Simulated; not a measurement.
## Settings compared: BPd3

input.yaml:

```yaml
crystal:
  lattice:
    - [3.675599, 0.0, 0.0]
    - [0.0, 3.675599, 0.0]
    - [0.0, 0.0, 3.675599]
  atoms:
    - { symbol: Pd, position: [0.0, 0.5, 0.5] }
    - { symbol: Pd, position: [0.5, 0.0, 0.5] }
    - { symbol: Pd, position: [0.5, 0.5, 0.0] }
    - { symbol: B, position: [0.0, 0.0, 0.0] }
  symmetry: { tolerance: 0.0003 }
kpoints:
  mp_grid: { grid: [5, 5, 5], shift: [0, 0, 0] }
magnetization:
  spin_polarized: false
scf:
  occupations: { method: gaussian, width: 0.106 }
hamiltonian:
  pseudopotentials: { kind: paw }
  xc: r2scan
basis:
  ecutwfc: 500
output:
  forces: true
  stress: true
  eigenvalues: true
  write_density: true
  write_potential: true
  elf: true
  volumetric_format: npy
relax:
  max_steps: 40
  cell: {}
```

Launch command:

```bash
dft run input.yaml --threads 1 --pin off --max-ram 2560MiB --backend cpu --events-out ev --progress --plain --runs-dir out
```

Origin of the cell: a known structure type with other elements, at an estimated volume, so it need not be a known compound.

Output of this run (shortened):

```
SCF iter   1: F=—  HF=-21111.924625 eV  Δρ=1.75e-2  dr2=1.23e-1  dr2_τ=4.28e-2
SCF iter   2: F=—  HF=-21111.950256 eV  Δρ=7.68e-3  dr2=8.55e-3  dr2_τ=2.86e-3  defer=9
SCF iter   3: F=—  HF=-21111.950026 eV  Δρ=3.63e-3  dr2=2.80e-3  dr2_τ=1.57e-4  defer=9
SCF iter   4: F=—  HF=-21111.950149 eV  Δρ=6.43e-4  dr2=1.79e-4  dr2_τ=6.26e-6  defer=9
SCF iter   5: F=—  HF=-21111.950251 eV  Δρ=1.69e-4  dr2=1.25e-5  dr2_τ=8.40e-7  defer=9
SCF iter   6: F=—  HF=-21111.950282 eV  Δρ=5.18e-5  dr2=8.12e-7  dr2_τ=2.97e-8  defer=9
SCF iter   7: F=-21111.950284 eV  HF=-21111.950284 eV  Δρ=1.72e-5  dr2=8.54e-8  dr2_τ=5.39e-9
relax step   1: F+E_penalty+E_count = -21111.950284 eV  Δ(F+E_penalty+E_count) = +0.000e0 eV  max|allowed force component| = 0.0 eV/Å  Δτ_max = 0.0000 Å  P = +12.772 GPa  Ω = 49.657 Å³  (7 SC […]
relax step   2: F+E_penalty+E_count = -21112.032758 eV  Δ(F+E_penalty+E_count) = -8.247e-2 eV  max|allowed force component| = 0.0 eV/Å  Δτ_max = 0.0000 Å  P = -4.344 GPa  Ω = 53.759 Å³  energ […]
relax step   3: F+E_penalty+E_count = -21112.051707 eV  Δ(F+E_penalty+E_count) = -1.895e-2 eV  max|allowed force component| = 0.0 eV/Å  Δτ_max = 0.0000 Å  P = -0.574 GPa  Ω = 52.655 Å³  energ […]
relax step   4: F+E_penalty+E_count = -21112.052243 eV  Δ(F+E_penalty+E_count) = -5.360e-4 eV  max|allowed force component| = 0.0 eV/Å  Δτ_max = 0.0000 Å  P = +0.032 GPa  Ω = 52.491 Å³  energ […]
relax step   5: F+E_penalty+E_count = -21112.057266 eV  Δ(F+E_penalty+E_count) = -5.023e-3 eV  max|allowed force component| = 0.0 eV/Å  Δτ_max = 0.0000 Å  P = +0.072 GPa  Ω = 52.491 Å³  stress off target by 7.25e-2 GPa […]
relax step   6: F+E_penalty+E_count = -21112.057240 eV  Δ(F+E_penalty+E_count) = +2.568e-5 eV  max|allowed force component| = 0.0 eV/Å  Δτ_max = 0.0000 Å  P = -0.000 GPa  Ω = 52.511 Å³  energ […]
relax step   7: F+E_penalty+E_count = -21112.057240 eV  Δ(F+E_penalty+E_count) = -2.048e-9 eV  max|allowed force component| = 0.0 eV/Å  Δτ_max = 0.0000 Å  P = -0.000 GPa  Ω = 52.511 Å³  stress off target by 3.07e-4 GPa […]
SCF 7 converged in 4 iterations: F = -21112.057240 eV  dr2 = 1.17e-11
basis re-selected at this cell: Δ(F+E_penalty+E_count) = -2.048e-9 eV, ΔP = +0.000 GPa vs the last step (what re-selecting the basis moved, of the pressure what is left beyond the Pulay corre […]
SCF converged after 4 iterations
Free energy (F): -21112.057240 eV
Harris-Foulkes:  -21112.057240 eV  (|F-HF|=3.64e-12)
Internal energy: -21112.026992 eV  (E = F + TS)
E sigma→0 (E₀):  -21112.042116 eV
Entropy (-TS):   -0.030248 eV (-7.562 meV/atom)
Fermi energy:    18.176198 eV
--- Per-component energies (eV) ---
  E_band       = -522.758153
  E_kinetic    = 1585.407008
  E_local      = -6081.697967  (includes V_loc(G=0)·N_el)
  E_nonlocal   = 665.015591
  E_hartree    = 2518.572239
  E_xc         = -510.248320
  E_vxc        = -736.423721  (∫ρ·V_xc dr)
  E_paw        = -11395.985401  (= ΣΔE_a)
  E_vpaw       = -1045.576840  (= ΣTr[D̂ρ^β])
  E_aug_tail   = 0.000322  (compensation charges beyond the density's cutoff)
  E_vtau       = 53.373008  (kinetic-family band-sum trace: ∫τ·v_τ [+ j·A + Jᵃ·Aᵃ] dr)
  E_ewald      = -7891.715761
  E_core_change = -1.374702  (= ΣΔE_core)
  E_smearing   = -0.030248  (= −TS)
  Σ components = -21112.057240   (vs F -21112.057240, Δ=0.00e0)
--- Forces (eV/Å), atoms counted from 1 ---
  atom   1  Pd    -0.000000    -0.000000    -0.000000
  atom   2  Pd    -0.000000     0.000000     0.000000
  atom   3  Pd     0.000000    -0.000000     0.000000
  atom   4  B      0.000000     0.000000     0.000000
  max |Σ_I F_I| component: 0.0 eV/Å
--- Stress (GPa, compression-positive) ---
       -0.000307       0.000000      -0.000000
        0.000000      -0.000307       0.000000
       -0.000000       0.000000      -0.000307
  P = ⅓ Tr σ = -0.0003 GPa (-0.003 kbar)
--- Relaxed structure (5 steps of the walk, 5 accepted, 2 SCFs on fresh bases) ---
  F+E_penalty+E_count = -21112.057240 eV   max|allowed force component| = 0.0 eV/Å   (the final SCF, on the basis selected at the relaxed cell)
  cell:  # Å, volume = 52.5106 Å³
    - [3.744688, 0.0, 0.0]
    - [0.0, 3.744688, 0.0]
    - [0.0, 0.0, 3.744688]
  atoms:
    - { symbol: Pd, position: [0.0, 0.5, 0.5] }
    - { symbol: Pd, position: [0.5, 0.0, 0.5] }
    - { symbol: Pd, position: [0.5, 0.5, 0.0] }
    - { symbol: B, position: [0.0, 0.0, 0.0] }
```

The same input was run again with these changes:

1. `hamiltonian.hubbard` default → { sites: [{ species: Pd, l: d, u_eff: 5.0 }], double_counting: amf }; `scf.n_extra_bands` default → 4; `basis.xc_grid` default → 1
2. `hamiltonian.hubbard` default → { sites: [{ species: Pd, l: d, u_eff: 2.0 }], double_counting: fll }
3. `scf.mixing.algorithm` default → anderson; `scf.mixing.beta` default → 0.5; `relax.f_tol` default → 0.02; `relax.max_displacement` default → 0.5; `hamiltonian.xc` r2scan → pbesol
4. `hamiltonian.xc` r2scan → revpbe; `scf.lower_state_search` default → light

| run | end | SCF iterations | volume (Å³/atom) | max force component (eV/Å) | moment (μB) | ΔE(σ→0) (meV/atom) |
| --- | --- | --- | --- | --- | --- | --- |
| base | converged | 43 | 13.13 | 0.000 | – | 0 |
| 1 | converged | 35 | 13.11 | 0.000 | – | – |
| 2 | converged | 36 | 13.28 | 0.000 | – | – |
| 3 | converged | 30 | 12.82 | 0.000 | – | – |
| 4 | converged | 37 | 13.62 | 0.000 | – | – |

Energies are compared only where functional, datasets, charge and starting cell are the same.

Caveats of the base run: no moments, though an odd count or open d shells may carry them; the k mesh is coarse if the cell is a metal; the relaxation held the start's symmetry, so the end may be a saddle point.

Run 4: forces of this functional can be a tenth off on datasets made under PBE.

The base run ran for 11 s of wall time on 1 CPU thread(s) of a shared host, from the program's own first density.
